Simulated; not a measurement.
Input, command and steps of a relaxation.

```yaml
crystal:
  lattice:
    - [5.4690651092, 0.0, 0.0]
    - [0.0, 3.2991147513, 0.0]
    - [0.0, 0.0, 6.1511386286]
  atoms:
    - { symbol: In, position: [0.995, 0.75, 0.2] }
    - { symbol: In, position: [0.005, 0.25, 0.8] }
    - { symbol: In, position: [0.505, 0.25, 0.7] }
    - { symbol: In, position: [0.495, 0.75, 0.3] }
    - { symbol: B, position: [0.81, 0.75, 0.57] }
    - { symbol: B, position: [0.19, 0.25, 0.43] }
    - { symbol: B, position: [0.69, 0.25, 0.07] }
    - { symbol: B, position: [0.31, 0.75, 0.93] }
basis:
  ecutwfc: 420
kpoints:
  mp_grid: { grid: [4, 6, 4] }
hamiltonian:
  xc: pbe
scf:
  occupations: { method: gaussian, width: 0.1 }
  lower_state_search: "off"
output:
  forces: true
  stress: true
  eigenvalues: true
relax:
  adjacent_minimum: "off"
  f_tol: 0.04
  max_steps: 70
  cell: { stress_tol: 0.4 }
```

```bash
dft run input.yaml --threads 1 --pin off --max-ram 2560MiB --backend cpu --events-out ev --progress --plain --runs-dir out
```

The calculation used DFT PBE, scalar-relativistic, plane waves, PAW.

Of 20 frames 10 are shown, positions in Å and forces in eV/Å; the SCF threshold varies from step to step. Steps run on the plane waves of an earlier cell, with a Pulay correction in the pressure. The basis is chosen afresh for the last frame, the zero of the energies, and at times for earlier ones too; energy and pressure step there, also at an unchanged geometry. Here that happened at step 17 (-11 meV/atom, 0.8 GPa); the frames before carry an error of that size.

```xyz
8
Lattice="5.4691 0.0000 0.0000 0.0000 3.2991 0.0000 0.0000 0.0000 6.1511" Properties=species:S:1:pos:R:3:forces:R:3 pbc="T T T" step=1 free_energy_over_end_meV_per_atom=1030.33 pressure_GPa=19.76
In    5.4417    2.4743    1.2302    0.0384    0.0000    0.9803
In    0.0273    0.8248    4.9209   -0.0384    0.0000   -0.9803
In    2.7619    0.8248    4.3058   -0.0384    0.0000    0.9803
In    2.7072    2.4743    1.8453    0.0384    0.0000   -0.9803
B     4.4299    2.4743    3.5061    0.7548    0.0000   -0.4675
B     1.0391    0.8248    2.6450   -0.7548    0.0000    0.4675
B     3.7737    0.8248    0.4306   -0.7548    0.0000   -0.4675
B     1.6954    2.4743    5.7206    0.7548    0.0000    0.4675
8
Lattice="5.8354 0.0000 0.0000 0.0000 3.4058 0.0000 0.0000 0.0000 6.5457" Properties=species:S:1:pos:R:3:forces:R:3 pbc="T T T" step=3 free_energy_over_end_meV_per_atom=864.82 pressure_GPa=0.15
In    5.8354    2.5543    1.4050    0.1636    0.0000    0.1264
In    0.0001    0.8514    5.1407   -0.1636    0.0000   -0.1264
In    2.9178    0.8514    4.6779   -0.1636    0.0000    0.1264
In    2.9176    2.5543    1.8678    0.1636    0.0000   -0.1264
B     4.7518    2.5543    3.6378    0.1258    0.0000   -0.1457
B     1.0837    0.8514    2.9079   -0.1258    0.0000    0.1457
B     4.0014    0.8514    0.3649   -0.1258    0.0000   -0.1457
B     1.8340    2.5543    6.1808    0.1258    0.0000    0.1457
8
Lattice="5.8333 0.0000 0.0000 0.0000 3.4444 0.0000 0.0000 0.0000 6.6165" Properties=species:S:1:pos:R:3:forces:R:3 pbc="T T T" step=5 free_energy_over_end_meV_per_atom=845.26 pressure_GPa=-1.27
In    5.9377    2.5833    1.4291    0.2633    0.0000   -0.0379
In   -0.1044    0.8611    5.1874   -0.2633    0.0000    0.0379
In    2.8123    0.8611    4.7374   -0.2633    0.0000   -0.0379
In    3.0210    2.5833    1.8791    0.2633    0.0000    0.0379
B     4.8107    2.5833    3.6133    0.2432    0.0000   -0.1065
B     1.0226    0.8611    3.0032   -0.2432    0.0000    0.1065
B     3.9393    0.8611    0.3050   -0.2432    0.0000   -0.1065
B     1.8941    2.5833    6.3114    0.2432    0.0000    0.1065
8
Lattice="5.7610 0.0000 0.0000 0.0000 3.4992 0.0000 0.0000 0.0000 6.7977" Properties=species:S:1:pos:R:3:forces:R:3 pbc="T T T" step=7 free_energy_over_end_meV_per_atom=604.06 pressure_GPa=-3.01
In    6.2423    2.6244    1.4483    0.3686    0.0000    0.2248
In   -0.4813    0.8748    5.3494   -0.3686    0.0000   -0.2248
In    2.3992    0.8748    4.8471   -0.3686    0.0000    0.2248
In    3.3618    2.6244    1.9506    0.3686    0.0000   -0.2248
B     5.0679    2.6244    3.4977    1.9363    0.0000   -0.0026
B     0.6931    0.8748    3.3001   -1.9363    0.0000    0.0026
B     3.5736    0.8748    0.0988   -1.9363    0.0000   -0.0026
B     2.1874    2.6244    6.6989    1.9363    0.0000    0.0026
8
Lattice="5.9565 0.0000 0.0000 0.0000 3.2742 0.0000 0.0000 0.0000 6.7759" Properties=species:S:1:pos:R:3:forces:R:3 pbc="T T T" step=9 free_energy_over_end_meV_per_atom=176.52 pressure_GPa=2.32
In    6.6824    2.4557    1.3773    0.2925    0.0000   -0.7565
In   -0.7259    0.8186    5.3986   -0.2925    0.0000    0.7565
In    2.2524    0.8186    4.7653   -0.2925    0.0000   -0.7565
In    3.7041    2.4557    2.0106    0.2925    0.0000    0.7565
B     5.6159    2.4557    3.3875    0.4199    0.0000    0.1363
B     0.3406    0.8186    3.3884   -0.4199    0.0000   -0.1363
B     3.3188    0.8186   -0.0005   -0.4199    0.0000    0.1363
B     2.6377    2.4557    6.7764    0.4199    0.0000   -0.1363
8
Lattice="6.6279 0.0000 0.0000 0.0000 3.0875 0.0000 0.0000 0.0000 6.8443" Properties=species:S:1:pos:R:3:forces:R:3 pbc="T T T" step=12 free_energy_over_end_meV_per_atom=43.35 pressure_GPa=2.12
In    7.4671    2.3156    1.0335    0.3061    0.0000    0.3267
In   -0.8392    0.7719    5.8108   -0.3061    0.0000   -0.3267
In    2.4748    0.7719    4.4556   -0.3061    0.0000    0.3267
In    4.1531    2.3156    2.3887    0.3061    0.0000   -0.3267
B     6.4381    2.3156    3.3430    0.1095    0.0000   -0.1658
B     0.1898    0.7719    3.5013   -0.1095    0.0000    0.1658
B     3.5038    0.7719   -0.0791   -0.1095    0.0000   -0.1658
B     3.1241    2.3156    6.9234    0.1095    0.0000    0.1658
8
Lattice="6.3901 0.0000 0.0000 0.0000 3.1978 0.0000 0.0000 0.0000 6.9857" Properties=species:S:1:pos:R:3:forces:R:3 pbc="T T T" step=14 free_energy_over_end_meV_per_atom=14.27 pressure_GPa=-0.01
In    7.2313    2.3983    1.0973   -0.0203    0.0000   -0.0415
In   -0.8412    0.7994    5.8884    0.0203    0.0000    0.0415
In    2.3539    0.7994    4.5901    0.0203    0.0000   -0.0415
In    4.0362    2.3983    2.3956   -0.0203    0.0000    0.0415
B     6.2768    2.3983    3.3855    0.0005    0.0000   -0.0798
B     0.1134    0.7994    3.6002   -0.0005    0.0000    0.0798
B     3.3084    0.7994   -0.1074   -0.0005    0.0000   -0.0798
B     3.0817    2.3983    7.0930    0.0005    0.0000    0.0798
8
Lattice="6.4635 0.0000 0.0000 0.0000 3.1953 0.0000 0.0000 0.0000 6.8826" Properties=species:S:1:pos:R:3:forces:R:3 pbc="T T T" step=16 free_energy_over_end_meV_per_atom=13.22 pressure_GPa=0.17
In    7.3278    2.3965    1.0580   -0.0055    0.0000    0.0023
In   -0.8643    0.7988    5.8246    0.0055    0.0000   -0.0023
In    2.3675    0.7988    4.4993    0.0055    0.0000    0.0023
In    4.0960    2.3965    2.3833   -0.0055    0.0000   -0.0023
B     6.3507    2.3965    3.3277   -0.0132    0.0000   -0.0091
B     0.1128    0.7988    3.5549    0.0132    0.0000    0.0091
B     3.3446    0.7988   -0.1136    0.0132    0.0000   -0.0091
B     3.1190    2.3965    6.9962   -0.0132    0.0000    0.0091
8
Lattice="6.5645 0.0000 0.0000 0.0000 3.1929 0.0000 0.0000 0.0000 6.8623" Properties=species:S:1:pos:R:3:forces:R:3 pbc="T T T" step=18 free_energy_over_end_meV_per_atom=0.62 pressure_GPa=0.33
In    7.4574    2.3947    1.0559    0.0017    0.0000   -0.0093
In   -0.8928    0.7982    5.8064   -0.0017    0.0000    0.0093
In    2.3894    0.7982    4.4871   -0.0017    0.0000   -0.0093
In    4.1751    2.3947    2.3752    0.0017    0.0000    0.0093
B     6.4420    2.3947    3.3189   -0.0100    0.0000    0.0046
B     0.1226    0.7982    3.5434    0.0100    0.0000   -0.0046
B     3.4048    0.7982   -0.1123    0.0100    0.0000    0.0046
B     3.1597    2.3947    6.9746   -0.0100    0.0000   -0.0046
8
Lattice="6.6670 0.0000 0.0000 0.0000 3.1936 0.0000 0.0000 0.0000 6.8042" Properties=species:S:1:pos:R:3:forces:R:3 pbc="T T T" step=20 free_energy_over_end_meV_per_atom=0.00 pressure_GPa=-0.17
In    7.5836    2.3952    1.0387    0.0291    0.0000    0.0061
In   -0.9166    0.7984    5.7655   -0.0291    0.0000   -0.0061
In    2.4169    0.7984    4.4408   -0.0291    0.0000    0.0061
In    4.2501    2.3952    2.3634    0.0291    0.0000   -0.0061
B     6.5318    2.3952    3.2945    0.0114    0.0000    0.0243
B     0.1352    0.7984    3.5097   -0.0114    0.0000   -0.0243
B     3.4687    0.7984   -0.1076   -0.0114    0.0000    0.0243
B     3.1983    2.3952    6.9118    0.0114    0.0000   -0.0243
```

The start puts this composition into another compound's structure type, which needn't suit it. The cell swells from 13.9 to 18.1 Å³ an atom, so the end can be far from any stable crystal. At the end the space group is Pnma (tolerance 0.05 Å).

Time: 2.2 min on 1 thread of INTEL(R) XEON(R) PLATINUM 8581C CPU @ 2.10GHz (Emerald Rapids), on a shared host, peak memory 0.55 GiB.

The k mesh is coarse.